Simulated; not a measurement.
# PbSe2: formation energy and pressure against volume per atom

Results calculated with an electronic-structure code, not measured. Plane-wave density functional theory, PAW datasets, Gaussian smearing 0.05 eV: one cell in which all forces lie under 0.002 eV/angstrom; stress (xx yy zz yz xz xy) and pressure positive in compression; site moments are of spin alone; formation energy from the elements run alike, uncorrected.

Cell of the first row (space group Fm-3m, No. 225):
```
PbSe2
1.0
      0.0000     3.5129     3.5129
      3.5129     0.0000     3.5129
      3.5129     3.5129     0.0000
Pb Se
1 2
Direct
  0.00000 0.00000 0.00000
  0.25000 0.25000 0.25000
  0.75000 0.75000 0.75000
```

Settings of every row: paw set soft_2; functional PBE; spin treatment spin-orbit; moment partition gaussian weights; spin axis none; wave cutoff 420 eV; k mesh 8x8x8; SCF start atoms; lower state search light; symmetry use detected.

Atom first moment, atom hubbard u: 0 on all atoms.

Limits: only this magnetic order was tried; the cell comes from a prototype or a list of computed structures and needn't be the stable phase.

```
row  volume per atom (Å³)  formation energy (eV per atom)  pressure (GPa)  energy above relaxed cell (meV per atom)
  1                28.901                          0.1692           1.679                                      5.66
  2                29.503                               ?               ?                                         ?
  3                30.105                          0.1636          -0.048                                         0
  4                30.707                          0.1652          -0.764                                      1.65
  5                31.309                          0.1694          -1.405                                      5.81
  6                32.212                          0.1798          -2.247                                     16.18
```

Question: what formation energy and pressure should row 2 give?

Worked fit of formation energy. Take u = (V_r/V)^(2/3) − 1 with V_r = 30.707 Å³ an atom, which is twice the finite (Eulerian) strain; such expansions in the strain, on which the Birch-Murnaghan equation of state is built, carry the rest volume and the bulk modulus. The shown rows have u = 0.04124, 0.01329, 0, -0.01286, -0.0314. Least squares give formation energy = 0.16521 − 0.2224 × u + 7.731 × u² eV per atom; a straight line predicts inner rows, each left out in turn, worse (root mean square 0.0049 against 4.9e-05 eV per atom). The rows lie off it by 0.0000, 0.0000, 0.0000, 0.0001, 0.0000. The withheld row has u = 0.02702, so the fit gives 0.16521 − 0.2224 × (0.02702) + 7.731 × (0.02702)² = 0.1648 eV per atom.

The calculation gave 0.1648 eV per atom. The fit meets it to the printed digit.

Worked fit of pressure. Take u = (V_r/V)^(2/3) − 1 with V_r = 30.707 Å³ an atom, which is twice the finite (Eulerian) strain; such expansions in the strain, on which the Birch-Murnaghan equation of state is built, carry the rest volume and the bulk modulus. The shown rows have u = 0.04124, 0.01329, 0, -0.01286, -0.0314. Least squares give pressure = −0.766 + 52.33 × u + 167.57 × u² GPa; a straight line predicts inner rows, each left out in turn, worse (root mean square 0.11 against 0.009 GPa). The rows lie off it by 0.002, -0.007, 0.002, 0.006, -0.003 (root mean square 0.0045 GPa). The pressure vanishes at u = 0.0140, or V = 30.07 Å³ an atom, and there the bulk modulus at fixed shape and fractions is B = −V dP/dV = (2/3)(1 + u) dP/du = 38.5 GPa. The withheld row has u = 0.02702, so the fit gives −0.766 + 52.33 × (0.02702) + 167.57 × (0.02702)² = 0.770 GPa.

The calculation gave 0.761 GPa. The fit lies 0.009 GPa (1.2 % of the value, 0.23 % of the column's range) above it; its largest miss of a shown row is 0.007 GPa.

The other values of row 2: energy above relaxed cell 1.2 meV per atom.

Timing: 6 timed runs behind this (PBE single point with spin-orbit coupling; inputs of 3 atoms) took 6.1 to 11 s of wall time each (median 6.4 s), on 4 threads (processor not recorded). The program was a development build.
